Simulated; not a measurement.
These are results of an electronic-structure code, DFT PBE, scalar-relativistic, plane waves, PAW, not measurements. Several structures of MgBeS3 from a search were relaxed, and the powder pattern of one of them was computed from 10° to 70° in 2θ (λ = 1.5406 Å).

Cu Kα1 powder pattern (kinematic, no thermal factors).
```tsv
2θ (°)	relative intensity
20.85	13
23.92	15
27.08	100
27.58	48
27.94	26
30.37	29
34.03	2
34.40	30
36.11	92
39.69	10
39.97	39
41.79	26
42.43	2
42.98	26
44.05	5
45.69	4
46.26	11
47.47	5
48.12	8
48.41	5
48.96	1
48.99	8
49.65	28
52.96	40
54.26	6
54.41	2
55.84	2
56.95	10
57.74	9
59.14	2
59.24	7
59.32	7
60.02	8
60.13	12
61.47	4
61.53	8
61.80	9
63.17	2
63.19	3
63.81	6
65.28	3
65.36	4
65.74	4
67.72	12
67.96	2
68.07	1
69.08	2
```

**Question.** Which structure gives it?
A.

```cif
data_structure
_symmetry_space_group_name_H-M 'P3m1'
_symmetry_Int_Tables_number 156
_cell_length_a 3.7459
_cell_length_b 3.7459
_cell_length_c 7.4588
_cell_angle_alpha 90.000
_cell_angle_beta 90.000
_cell_angle_gamma 120.000
_cell_volume 90.64
loop_
_atom_site_label
_atom_site_type_symbol
_atom_site_symmetry_multiplicity
_atom_site_Wyckoff_symbol
_atom_site_fract_x
_atom_site_fract_y
_atom_site_fract_z
_atom_site_occupancy
Mg1 Mg 1 a 0.00000 0.00000 0.20897 1
Be1 Be 1 c 0.66667 0.33333 0.64499 1
S1 S 1 c 0.66667 0.33333 0.37918 1
S2 S 1 b 0.33333 0.66667 0.02011 1
S3 S 1 b 0.33333 0.66667 0.73675 1
```

B.

```cif
data_structure
_symmetry_space_group_name_H-M 'P-3m1'
_symmetry_Int_Tables_number 164
_cell_length_a 3.7608
_cell_length_b 3.7608
_cell_length_c 14.9252
_cell_angle_alpha 90.000
_cell_angle_beta 90.000
_cell_angle_gamma 120.000
_cell_volume 182.81
loop_
_atom_site_label
_atom_site_type_symbol
_atom_site_symmetry_multiplicity
_atom_site_Wyckoff_symbol
_atom_site_fract_x
_atom_site_fract_y
_atom_site_fract_z
_atom_site_occupancy
Mg1 Mg 2 d 0.33333 0.66667 0.84370 1
Be1 Be 2 d 0.33333 0.66667 0.37844 1
S1 S 2 c 0.00000 0.00000 0.06977 1
S2 S 2 d 0.33333 0.66667 0.24884 1
S3 S 2 c 0.00000 0.00000 0.42592 1
```

C.

```cif
data_structure
_symmetry_space_group_name_H-M 'Cm'
_symmetry_Int_Tables_number 8
_cell_length_a 8.6083
_cell_length_b 3.6693
_cell_length_c 6.8103
_cell_angle_alpha 90.000
_cell_angle_beta 120.260
_cell_angle_gamma 90.000
_cell_volume 185.80
loop_
_atom_site_label
_atom_site_type_symbol
_atom_site_symmetry_multiplicity
_atom_site_Wyckoff_symbol
_atom_site_fract_x
_atom_site_fract_y
_atom_site_fract_z
_atom_site_occupancy
Mg1 Mg 2 a 0.10100 0.50000 0.56881 1
Be1 Be 2 a 0.62028 0.50000 0.00244 1
S1 S 2 a 0.93312 0.00000 0.66124 1
S2 S 2 a 0.03951 0.00000 0.24875 1
S3 S 2 a 0.75973 0.00000 0.02877 1
```

**Answer.** C. Its strongest line, at 2θ = 27.08°, has d = λ/(2 sin θ) = 3.290 Å and is the (1 1 0) reflection of the conventional Cm cell with a = 8.608 Å, b = 3.669 Å, c = 6.810 Å, β = 120.3°. The others have their strongest lines at 29.9° (P-3m1); 30.0° (P3m1). In energy it lies 15 meV/atom above the lowest of those shown.

These are computed cells and needn't be stable.

Cost: 3 of the runs behind this (PBE cell relaxation; inputs of 5 to 10 atoms) took 38 s to 2.2 min of wall time each, on one thread of Intel Xeon Platinum 8488C (Sapphire Rapids). Launch command: `dft run input.yaml --threads 1 --pin off --max-ram 2560MiB --backend cpu --events-out ev --progress --plain --runs-dir out`. The hosts were shared with other jobs. The program was a development build.
